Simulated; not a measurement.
## zincblende-structured ThTe

Computed with an electronic-structure code (plane waves, PAW, 420 eV cutoff): PBE, scalar-relativistic, no spin polarisation, Γ-centred 8×8×8 mesh, 0.05 eV Gaussian smearing. The datasets are the program's generated set soft_2.

```xyz
2
Lattice="0.0000 3.5382 3.5382 3.5382 0.0000 3.5382 3.5382 3.5382 0.0000" Properties=species:S:1:pos:R:3 pbc="T T T"
Th    0.0000    0.0000    0.0000
Te    1.7691    1.7691    1.7691
```

This is a trial structure; measured cells of the compound in the Crystallography Open Database are in space group Pm-3m.

The geometry was relaxed with PBE and stays fixed; the gap of the first row includes a band path, the others are on their meshes. A negative pressure means that the level wants a smaller cell.

```csv
level,k-mesh,gap (eV),P (GPa),f electrons (Löwdin),rough cost (core-min)
PBE,8×8×8,metal,0.0,0.53,–
PBEsol,8×8×8,metal,-1.8,0.52,0.06
PBE with spin–orbit coupling,8×8×8,metal,0.0,0.49,0.3
```

Task: What do the gap and the pressure become under r²SCAN (8×8×8, 500 eV)?

Result: Gap zero (metallic), pressure -0.2 GPa; cost roughly 9 core-seconds.

Task: Give the gap and the pressure for LDA (8×8×8).

Result: Gap zero (metallic), pressure -2.7 GPa; cost of the order of 3 core-seconds.

**Why the levels differ.**

To first order a pressure P at this geometry moves the equilibrium volume by ΔV/V ≈ P/B0, with B0 = 46 GPa from PBE's equation of state: r²SCAN −0.15/45.8 = −0.3 %, about 44.1 Å³/atom; PBEsol −1.83/45.8 = −4.0 %, about 42.5 Å³/atom; LDA −2.72/45.8 = −5.9 %, about 41.7 Å³/atom (from 44.29). These are estimates, not relaxations.

The pressures rise from LDA over PBEsol to PBE. The gradient terms favour an uneven density and so weaken the binding; PBEsol's are smaller than PBE's, and LDA has none.

Pressures are a third of the stress tensor's trace; costs are rough, on shared cores (Intel(R) Xeon(R) 6975P-C (Granite Rapids)).
